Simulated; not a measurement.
# How the conductance of Cd/AlN/TiB2 changes with thickness, part 4 of 6

Aim: the conductance of Cd/AlN/TiB2 junctions as the barrier thickens. The lower electrode is Cd hcp(0001), the upper one TiB2 AlB2(0001); the barrier is AlN zinc blende(111) (whole bilayers). In the first transport cell, after relaxation, the nearest pair of electrode and barrier is Cd–N at 2.69 Å, at a slant, at the lower face and Ti–Al at 3.15 Å, at a slant, at the upper one. All share a net of side 3.03 Å, which strains the lower electrode by +0.0 %, the upper one by +0.0 % and the barrier by -2.6 %, against typed lattice constants near PBE's. The first steps treat the bulk electrodes alone.

PBE DFT, plane waves, PAW files (the session's first sound run).

So far, transmission at the Fermi level (a spin, zone mean): step 5 (transmission over a wide range of energy) 3.5e-4. Also channels of the lower lead: step 5 0.632.

**6. Conductance on a fine mesh, atomic planes in the barrier 4, gap between the electrodes 7.94 Å**

Level of this step: PBE DFT, plane waves, PAW files; ballistic transmission by layer matching between semi-infinite leads.

System of this step: Cd/AlN/TiB2. The cell holds 37 atoms: 11 Cd, 2 N, 2 Al, 8 Ti and 14 B. Cell: a = 3.030 Å, b = 3.030 Å, c = 73.793 Å, α = 90.0°, β = 90.0°, γ = 120.0°. Regions: left electrode, 11 atoms (11 Cd); barrier, 4 atoms (2 N and 2 Al); right electrode, 22 atoms (8 Ti and 14 B). Vacuum lies along c.

The conductance needs T(E) within ten thermal energies of the Fermi level, on steps under 1.5 kT, and a finer mesh (30×30), since the current can rest on few wavevectors.

Contents of input.yaml:

```yaml
crystal:
  lattice:
    - [3.03, 0.0, 0.0]
    - [-1.515, 2.6240569735, 0.0]
    - [0.0, 0.0, 73.7927831418]
  atoms:
    - { symbol: Cd, position: [0.0, 0.0, 0.0948602248] }
    - { symbol: Cd, position: [0.33333333, 0.66666667, 0.134718192] }
    - { symbol: Cd, position: [0.0, 0.0, 0.1745761592] }
    - { symbol: Cd, position: [0.33333333, 0.66666667, 0.2144341264] }
    - { symbol: Cd, position: [0.0, 0.0, 0.2542920937] }
    - { symbol: Cd, position: [0.33333333, 0.66666667, 0.2941500609] }
    - { symbol: Cd, position: [0.0, 0.0, 0.3340080281] }
    - { symbol: Cd, position: [0.33333333, 0.66666667, 0.3738659953] }
    - { symbol: Cd, position: [0.0, 0.0, 0.4137239625] }
    - { symbol: Cd, position: [0.33333333, 0.66666667, 0.4535819297] }
    - { symbol: Cd, position: [0.0, 0.0, 0.4924824998] }
    - { symbol: "N", position: [0.33333333, 0.66666667, 0.5202011923] }
    - { symbol: Al, position: [0.66666667, 0.33333333, 0.5290600043] }
    - { symbol: "N", position: [0.66666667, 0.33333333, 0.5549791119] }
    - { symbol: Al, position: [0.0, 0.0, 0.5645626342] }
    - { symbol: Ti, position: [0.33333333, 0.66666667, 0.6000523767] }
    - { symbol: B, position: [0.66666667, 0.33333333, 0.6210216179] }
    - { symbol: B, position: [0.0, 0.0, 0.6210216179] }
    - { symbol: Ti, position: [0.33333333, 0.66666667, 0.6428768608] }
    - { symbol: B, position: [0.66666667, 0.33333333, 0.6647321037] }
    - { symbol: B, position: [0.0, 0.0, 0.6647321037] }
    - { symbol: Ti, position: [0.33333333, 0.66666667, 0.6865873465] }
    - { symbol: B, position: [0.66666667, 0.33333333, 0.7084425894] }
    - { symbol: B, position: [0.0, 0.0, 0.7084425894] }
    - { symbol: Ti, position: [0.33333333, 0.66666667, 0.7302978322] }
    - { symbol: B, position: [0.66666667, 0.33333333, 0.7521530751] }
    - { symbol: B, position: [0.0, 0.0, 0.7521530751] }
    - { symbol: Ti, position: [0.33333333, 0.66666667, 0.774008318] }
    - { symbol: B, position: [0.66666667, 0.33333333, 0.7958635608] }
    - { symbol: B, position: [0.0, 0.0, 0.7958635608] }
    - { symbol: Ti, position: [0.33333333, 0.66666667, 0.8177188037] }
    - { symbol: B, position: [0.66666667, 0.33333333, 0.8395740466] }
    - { symbol: B, position: [0.0, 0.0, 0.8395740466] }
    - { symbol: Ti, position: [0.33333333, 0.66666667, 0.8614292894] }
    - { symbol: B, position: [0.66666667, 0.33333333, 0.8832845323] }
    - { symbol: B, position: [0.0, 0.0, 0.8832845323] }
    - { symbol: Ti, position: [0.33333333, 0.66666667, 0.9051397752] }
kpoints:
  mp_grid: { grid: [12, 12, 1] }
scf:
  occupations: { method: fermi_dirac, width: 0.1 }
  max_iter: 150
hamiltonian:
  xc: pbe
output:
  transmission:
    kmesh: [30, 30]
    e_range: [-0.26, 0.27]
    de: 0.0375
    leads: [[4, 6], [25, 28]]
```

Run with:

```bash
dft run input.yaml --threads 4 --pin off --max-ram 12288MiB --backend cpu --events-out ev --progress --plain --runs-dir out
```

Numbers of over 12 decimals in the logs are rounded to 6 here.

Output:

```text
[...]
Crystal: 37 atoms, lattice volume = 586.718 Å³
Basis set: ecut = 420 eV, 11335 PW (Γ)
Bands: 225, of which v1, the nominal top of the filled ones, is band 187 counted from 1 (186 counted from 0)
Symmetry: 6 space group operations
[...]
k-points: 19 of 144 (time reversal used)
[...]
SCF iter   1: F=—  HF=-114847.279969 eV  |F-HF|=—  |Δ(HF+E_count)|=         —  Δρ=1.24e-2  dr2=2.46e2  ethr=1.77e-3  ⟨swp⟩=9.5  Hψ=18999  notcnv=0  defer=14
[...]
SCF iter  10: F=-114846.613257 eV  HF=-114846.613257 eV  |F-HF|=2.20e-8  |Δ(HF+E_count)|=   1.06e-7  Δρ=1.41e-6  dr2=4.75e-8  ethr=2.67e-11  ⟨swp⟩=14.7  Hψ=15870  notcnv=0
SCF 1 converged in 10 iterations: F = -114846.613257 eV  dr2 = 4.75e-8
[...]
transmission: 516 of 5096 steps passed
transmission: 1020 of 5096 steps passed
[...]
transmission: 5096 of 5096 steps passed
SCF converged after 10 iterations
Free energy (F): -114846.613257 eV
[...]
Internal energy: -114846.310560 eV  (E = F + TS)
E sigma→0 (E₀):  -114846.461909 eV
Entropy (-TS):   -0.302698 eV (-8.181 meV/atom)
Fermi energy:    10.827664 eV
[...]
--- Band table (eV; the first three rows and the last of 19) ---
  k-point 0: bands = [... 183 lower, 10.1870, 10.5677, 10.6796, 10.7220, 10.7220, 10.9043, 10.9043, 10.9212, ... 34 higher]
  k-point 1: bands = [... 183 lower, 10.1116, 10.4479, 10.6456, 10.8190, 10.8617, 10.9035, 11.0678, 11.1250, ... 34 higher]
  k-point 2: bands = [... 183 lower, 10.1371, 10.2583, 10.2768, 10.3096, 10.3545, 10.6345, 10.6620, 11.2754, ... 34 higher]
  k-point 18: bands = [... 183 lower, 11.2420, 11.3799, 11.4339, 11.5063, 11.5234, 11.7179, 11.7266, 11.8754, ... 34 higher]
--- Transmission ---
  basis      : 73 plane waves across, 56 finite elements along
  points     : 91, standing for a mesh of 30 x 30
  filling    : by the input's occupations and mesh, since the crystals that have channels conduct as metals do. If one of these is a semiconductor, that mesh has misplaced its level
[...]
filled         : 101.0 meV over the level at which it is neutral
    channels       : 6.211111e-1 a spin
    conductance    : 6.0534e14 S/m² at 300 K; may be off by some 0.0 % by where its bands' edges are placed, 8.0 % from the k-mesh, 0.8 % from the distance to neutral
    slowest decay  : 0.0305 /Å at (0.3000, 0.1667)
  crystal 1  : Ti1B2, at the sites [25, 28], period 3.2255 Å, over 22.58 Å; its Hamiltonian steps by up to 30.7 meV: too much for a lead, lay more layers or, if its atoms are ordered, name the step of that order
[...]
filled         : 53.2 meV under the level at which it is neutral
    channels       : 2.633333e-1 a spin
[...]
slowest decay  : 0.0084 /Å at (0.2333, 0.2000)
  junction   : crystal 0 to crystal 1, 20.24 to 55.61 Å
    transmission   : 2.270419e-3 a spin
    conductance    : 2.0818e12 S/m² at 300 K (2.3339e12 on every other point, 2.0548e12 on every other energy)
    error estimate : 1.3 % from the energy spacing and 1.7 % from band edges of the leads and from resonances (wavevectors taken as independent; lower de), 44.6 % from the k-mesh, 70.8 % from the steps of its leads' Hamiltonians or their offsets (lay more layers), 10.4 % from the distance to neutral
    resistance     : 4.7755e-1 Ω µm² beyond half of each lead's own
```

The job ended after 3.3 min (4 threads of Arm Neoverse V2, shared host; peak memory 3.7 GiB).

This step gave:

* free energy: -114846.6133 eV
* Fermi energy: 10.83 eV
* transmission at the Fermi level (a spin, zone mean): 0.002270
* channels of the lower lead: 0.6211
* channels of the upper lead: 0.2633
* potential step in the lower lead: 62.9 meV
* ballistic conductance of the lower lead: 6.05e14 S/m²
* potential step in the upper lead: 30.7 meV
* ballistic conductance of the upper lead: 2.53e14 S/m²
* junction conductance: 2.08e12 S/m²
* error estimates by source, in the log's order: 1.3, 1.7, 44.6, 70.8, 10.4 %
* resistance-area product beyond the leads: 0.4775 Ω um²

One spin. Transmission, zone mean against energy, zero at the Fermi level:

```csv
energy (eV),"transmission, zone mean"
-0.260,0.00460
-0.223,0.00392
-0.185,0.00344
-0.147,0.00303
-0.110,0.00236
-0.072,0.00177
-0.035,0.00204
0.003,0.00227
0.040,0.00210
0.077,0.00202
0.115,0.00218
0.152,0.00220
0.190,0.00214
0.228,0.00265
0.265,0.00314
```

One spin. The open channels, zone mean by energy, zero at the Fermi level:

```csv
energy (eV),lower lead,upper lead
-0.260,0.641,0.214
-0.223,0.614,0.161
-0.185,0.628,0.174
-0.147,0.621,0.19
-0.110,0.618,0.197
-0.072,0.608,0.143
-0.035,0.621,0.177
0.003,0.621,0.263
0.040,0.639,0.303
0.077,0.626,0.383
0.115,0.626,0.343
0.152,0.652,0.423
0.190,0.692,0.403
0.228,0.732,0.47
0.265,0.799,0.503
```

Transmission over k1 and k2. At 0.0025 eV from the Fermi level.

Ten even steps from '_' (0.00 × 1e-2) to '@' (3.82 × 1e-2), each cell a mean:
```
__________________________________________..______..________
____________________________________________________________
____________________________________________________________
--__________________++::__________________--______________..
::__________________--@@__________________::________________
______________________....__________________________________
==________..--__________**____________--..______==..______..
__________..####__________::__________@@**__________________
__________________##______::::______##______________________
______________________::::==++++----________________________
__________________________--##%%**--________________________
__________________________::==****==::..____________________
________________________++::....--::..::__++________________
____________________**%%::________--______::__%%**__________
--________..::______::++____________--__________++::________
::__________::______________________==______________________
______________________________________@@..__________________
==________________++__________________==**__________________
________________________________________..__________________
____________________________________________________________
____________________________________________________________
__________..++____++______________________++____++__________
```
Columns: k1 (b1) from -0.5 to 0.467; rows upwards: k2 (b2) from -0.5 to 0.467.

G = 2.1e12 S/m² (1/G = 0.480 Ω µm²). The largest error estimate is 71 %, from the leads' potential steps. In the worse lead the potential repeats within 63 meV, which the program flags as too much for a lead, so G carries that doubt. By hand, Landauer's formula with T at one energy: G = (e²/h) ΣT / A = 3.874e-5 S × 0.00454 / 7.951 Å² = 2.2e12 S/m², with T summed over both spins. The printed value averages T over the Fermi window and is 0.94 times this.

**7. Conductance on a fine mesh, 39 atoms**

System of this step: Cd/AlN/TiB2. The cell holds 39 atoms: 11 Cd, 3 N, 3 Al, 8 Ti and 14 B. Cell: a = 3.030 Å, b = 3.030 Å, c = 76.358 Å, α = 90.0°, β = 90.0°, γ = 120.0°. Regions: left electrode, 11 atoms (11 Cd); barrier, 6 atoms (3 N and 3 Al); right electrode, 22 atoms (8 Ti and 14 B). Vacuum lies along c.

Barrier layers are added or taken out in the middle, and the relaxed faces stay.

Contents of input.yaml:

```yaml
crystal:
  lattice:
    - [3.03, 0.0, 0.0]
    - [-1.515, 2.6240569735, 0.0]
    - [0.0, 0.0, 76.3577275556]
  atoms:
    - { symbol: Cd, position: [0.0, 0.0, 0.0916737601] }
    - { symbol: Cd, position: [0.33333333, 0.66666667, 0.1301928521] }
    - { symbol: Cd, position: [0.0, 0.0, 0.1687119441] }
    - { symbol: Cd, position: [0.33333333, 0.66666667, 0.207231036] }
    - { symbol: Cd, position: [0.0, 0.0, 0.245750128] }
    - { symbol: Cd, position: [0.33333333, 0.66666667, 0.28426922] }
    - { symbol: Cd, position: [0.0, 0.0, 0.322788312] }
    - { symbol: Cd, position: [0.33333333, 0.66666667, 0.3613074039] }
    - { symbol: Cd, position: [0.0, 0.0, 0.3998264959] }
    - { symbol: Cd, position: [0.33333333, 0.66666667, 0.4383455879] }
    - { symbol: Cd, position: [0.0, 0.0, 0.4759394428] }
    - { symbol: "N", position: [0.33333333, 0.66666667, 0.5027270323] }
    - { symbol: Al, position: [0.66666667, 0.33333333, 0.5112882666] }
    - { symbol: "N", position: [0.66666667, 0.33333333, 0.5363367214] }
    - { symbol: Al, position: [0.0, 0.0, 0.5449005447] }
    - { symbol: "N", position: [0.0, 0.0, 0.5699278784] }
    - { symbol: Al, position: [0.33333333, 0.66666667, 0.5791894791] }
    - { symbol: Ti, position: [0.66666667, 0.33333333, 0.6134870801] }
    - { symbol: B, position: [0.0, 0.0, 0.6337519403] }
    - { symbol: B, position: [0.33333333, 0.66666667, 0.6337519403] }
    - { symbol: Ti, position: [0.66666667, 0.33333333, 0.6548730402] }
    - { symbol: B, position: [0.0, 0.0, 0.6759941402] }
    - { symbol: B, position: [0.33333333, 0.66666667, 0.6759941402] }
    - { symbol: Ti, position: [0.66666667, 0.33333333, 0.6971152402] }
    - { symbol: B, position: [0.0, 0.0, 0.7182363401] }
    - { symbol: B, position: [0.33333333, 0.66666667, 0.7182363401] }
    - { symbol: Ti, position: [0.66666667, 0.33333333, 0.7393574401] }
    - { symbol: B, position: [0.0, 0.0, 0.7604785401] }
    - { symbol: B, position: [0.33333333, 0.66666667, 0.7604785401] }
    - { symbol: Ti, position: [0.66666667, 0.33333333, 0.78159964] }
    - { symbol: B, position: [0.0, 0.0, 0.80272074] }
    - { symbol: B, position: [0.33333333, 0.66666667, 0.80272074] }
    - { symbol: Ti, position: [0.66666667, 0.33333333, 0.82384184] }
    - { symbol: B, position: [0.0, 0.0, 0.84496294] }
    - { symbol: B, position: [0.33333333, 0.66666667, 0.84496294] }
    - { symbol: Ti, position: [0.66666667, 0.33333333, 0.8660840399] }
    - { symbol: B, position: [0.0, 0.0, 0.8872051399] }
    - { symbol: B, position: [0.33333333, 0.66666667, 0.8872051399] }
    - { symbol: Ti, position: [0.66666667, 0.33333333, 0.9083262399] }
kpoints:
  mp_grid: { grid: [12, 12, 1] }
scf:
  occupations: { method: fermi_dirac, width: 0.1 }
  max_iter: 150
hamiltonian:
  xc: pbe
output:
  transmission:
    kmesh: [30, 30]
    e_range: [-0.26, 0.27]
    de: 0.0375
    leads: [[4, 6], [27, 30]]
```

Output:

```text
[...]
Crystal: 39 atoms, lattice volume = 607.112 Å³
Basis set: ecut = 420 eV, 11715 PW (Γ)
Bands: 230, of which v1, the nominal top of the filled ones, is band 191 counted from 1 (190 counted from 0)
Symmetry: 6 space group operations
[...]
k-points: 19 of 144 (time reversal used)
[...]
SCF iter   1: F=—  HF=-115771.454445 eV  |F-HF|=—  |Δ(HF+E_count)|=         —  Δρ=1.23e-2  dr2=2.74e2  ethr=1.77e-3  ⟨swp⟩=9.5  Hψ=19588  notcnv=0  defer=23
[...]
SCF iter  10: F=-115770.753255 eV  HF=-115770.753255 eV  |F-HF|=3.16e-8  |Δ(HF+E_count)|=   1.16e-7  Δρ=1.49e-6  dr2=5.61e-8  ethr=2.62e-11  ⟨swp⟩=17.0  Hψ=16663  notcnv=0
SCF 1 converged in 10 iterations: F = -115770.753255 eV  dr2 = 5.61e-8
[...]
transmission: 543 of 5369 steps passed
transmission: 1074 of 5369 steps passed
[...]
transmission: 5369 of 5369 steps passed
SCF converged after 10 iterations
Free energy (F): -115770.753255 eV
[...]
Internal energy: -115770.451906 eV  (E = F + TS)
E sigma→0 (E₀):  -115770.602580 eV
Entropy (-TS):   -0.301349 eV (-7.727 meV/atom)
Fermi energy:    10.753158 eV
[...]
--- Band table (eV; the first three rows and the last of 19) ---
  k-point 0: bands = [... 187 lower, 10.1202, 10.4952, 10.5677, 10.6477, 10.6477, 10.8302, 10.8302, 10.8468, ... 35 higher]
  k-point 1: bands = [... 187 lower, 10.0266, 10.3743, 10.5724, 10.7236, 10.7874, 10.8293, 10.9937, 11.0519, ... 35 higher]
  k-point 2: bands = [... 187 lower, 10.0643, 10.1841, 10.2027, 10.2354, 10.2637, 10.5605, 10.5875, 11.2017, ... 35 higher]
  k-point 18: bands = [... 187 lower, 11.1687, 11.3056, 11.3601, 11.4337, 11.4495, 11.6442, 11.6525, 11.8053, ... 35 higher]
--- Transmission ---
  basis      : 73 plane waves across, 59 finite elements along
  points     : 91, standing for a mesh of 30 x 30
[...]
filled         : 101.0 meV over the level at which it is neutral
    channels       : 6.211111e-1 a spin
[...]
slowest decay  : 0.0305 /Å at (0.3000, 0.1667)
[...]
filled         : 52.9 meV under the level at which it is neutral
    channels       : 2.633333e-1 a spin
[...]
slowest decay  : 0.0079 /Å at (0.2333, 0.2000)
  junction   : crystal 0 to crystal 1, 20.24 to 57.96 Å
    transmission   : 2.694014e-4 a spin
[...]
resistance     : 3.8011e0 Ω µm² beyond half of each lead's own
```

Elapsed: 3.7 min, on 4 threads; peak memory 3.9 GiB.

This step gave:

```
free energy                                         : -115770.7533 eV
Fermi energy                                        : 10.75 eV
transmission at the Fermi level (a spin, zone mean) : 2.69e-4
potential step in the lower lead                    : 63.2 meV
potential step in the upper lead                    : 16.9 meV
ballistic conductance of the upper lead             : 2.54e14 S/m²
junction conductance                                : 2.63e11 S/m²
error estimates by source, in the log's order       : 1, 0.6, 39.4, 47.9, 49 %
resistance-area product beyond the leads            : 3.801 Ω um²
```

One spin. Table of transmission, zone mean by energy, zero at the Fermi level:

```csv
energy (eV),"transmission, zone mean"
-0.260,8.8e-4
-0.223,7.4e-4
-0.185,6.2e-4
-0.147,5.2e-4
-0.110,4.2e-4
-0.072,3.1e-4
-0.035,2.7e-4
0.003,2.7e-4
0.040,2.4e-4
0.077,2.3e-4
0.115,2.3e-4
0.152,2.3e-4
0.190,2.1e-4
0.228,2.5e-4
0.265,3.4e-4
```

One spin. Table of open channels, zone mean by energy, zero at the Fermi level:

```csv
energy (eV),lower lead,upper lead
-0.260,0.641,0.214
-0.223,0.614,0.161
-0.185,0.628,0.174
-0.147,0.621,0.19
-0.110,0.618,0.197
-0.072,0.608,0.143
-0.035,0.621,0.183
0.003,0.621,0.263
0.040,0.639,0.303
0.077,0.626,0.383
0.115,0.626,0.343
0.152,0.652,0.423
0.190,0.692,0.403
0.228,0.732,0.47
0.265,0.799,0.503
```

Transmission over k1 and k2. At 0.0025 eV from the Fermi level.

Values in units of 1e-3, 12 rows by 16 columns, each cell a mean:
```
0.0 0.0 0.0 0.0 0.0 0.0 0.0 0.0 0.0 0.0 0.0 0.3 0.0 0.3 0.0 0.0
0.0 0.0 0.0 0.0 0.0 0.1 0.0 0.0 0.0 0.0 0.0 0.3 0.0 0.0 0.0 0.3
0.2 0.0 0.0 0.0 0.0 0.5 0.7 0.0 0.0 0.0 0.0 0.2 0.0 0.0 0.0 0.0
0.2 0.0 0.0 0.3 0.0 0.0 1.1 0.0 0.0 0.0 0.3 0.0 0.1 0.4 0.0 0.3
0.0 0.0 0.0 0.6 0.7 0.8 0.7 2.2 0.6 1.2 1.1 0.1 0.0 0.0 0.0 0.0
0.0 0.0 0.0 0.0 0.0 0.1 1.2 5.6 6.7 1.9 0.0 0.0 0.0 0.0 0.0 0.0
0.0 0.0 0.0 0.0 0.0 0.0 0.7 2.4 4.9 2.9 0.9 0.5 0.0 0.0 0.0 0.0
0.0 0.0 0.0 0.0 0.0 0.6 1.2 0.0 0.2 0.9 0.0 0.5 0.8 0.4 0.0 0.0
0.4 0.0 0.2 0.3 0.0 0.0 0.0 0.0 0.0 0.8 0.6 0.0 0.0 0.0 0.0 0.0
0.5 0.0 0.0 0.0 0.2 0.3 0.0 0.0 0.0 0.0 0.8 0.1 0.0 0.0 0.0 0.0
0.0 0.0 0.0 0.0 0.0 0.0 0.0 0.0 0.0 0.0 0.0 0.0 0.0 0.0 0.0 0.0
0.0 0.0 0.2 0.3 0.2 0.3 0.0 0.0 0.0 0.0 0.0 0.2 0.1 0.2 0.0 0.0
```
Columns: k1 (b1) from -0.5 to 0.467; rows upwards: k2 (b2) from -0.5 to 0.467.

G = 2.6e11 S/m² (1/G = 3.80 Ω µm²), 0.13 times the step before of this kind. The largest error estimate is 49 %, from the leads' distance from neutrality. In the worse lead the potential repeats within 63 meV, which the program flags as too much for a lead, so G carries that doubt.

[end of part 4 of 6]

[Logs are printed without paths, hosts, clocks, repeated set-up lines and the standing remarks that a program may print on its own settings, such as how far it seeks lower states.]

[Hosts, paths, dates, database ids (printed as entryN), source tags and the programs' standing remarks are cut or masked in the printed files.]
